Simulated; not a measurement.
## CdAg with and without relativity

```xyz
2
Lattice="3.3879 0.0000 0.0000 0.0000 3.3879 0.0000 0.0000 0.0000 3.3879" Properties=species:S:1:pos:R:3 pbc="T T T"
Cd    1.6940    1.6940    1.6940
Ag    0.0000    0.0000    0.0000
```

The cell comes from a relaxation on PAW files under the same functional, begun from a database entry that needn't be the ground state.

All-electron LAPW under PBE, with a Γ-centred 12×12×12 k mesh, Fermi–Dirac smearing of 0.05 eV, no spin polarisation. The basis error target is 0.5 meV/atom. The same cell is solved at each level of relativity (Schrödinger's equation, the scalar-relativistic one, Dirac's), and each level may then relax the cell.

The elements are taken as Ag fcc, Cd hcp, each relaxed on PAW files under the same functional and computed by the same method as the compound; zero-point and thermal terms are left out. Formation energies keep the scalar-relativistic cells of compound and elements, so at the other levels neither side is at rest.

```csv
level,P at the cell (GPa),gap (eV),ΔE(formation) at the fixed cells (eV/atom),relaxed V (Å³/atom)
scalar-relativistic,-0.03,0.00,-0.065,19.44
non-relativistic,4.88,0.00,-0.081,20.76
with spin–orbit coupling,?,0.00,-0.065,19.40
```

Question: Fill in "P at the cell (GPa)" for the row "with spin–orbit coupling".

Answer: -0.17.

Question: Does scalar relativity shrink or swell this crystal?

Answer: It shrinks it by 6.3 % in volume against the non-relativistic cell.

Question: How do the Löwdin populations move when relativity is switched off?

Answer: Cd 5s 1.30 → 1.27 electrons an atom. The projections hold only the shells that the free atoms fill, so charge of other character is partly counted to these shells and partly left out.

Timing: 6 timed runs behind this (inputs of 2 atoms) took 18 s to 5.9 min of wall time each (median 41 s), on one thread of Intel Xeon 6975P-C (Granite Rapids). Launch command: `dft run input.yaml --threads 1 --pin off --max-ram 2048MiB --backend cpu --events-out ev --progress --plain --runs-dir out`. The hosts were shared with other jobs. The program was a development build.
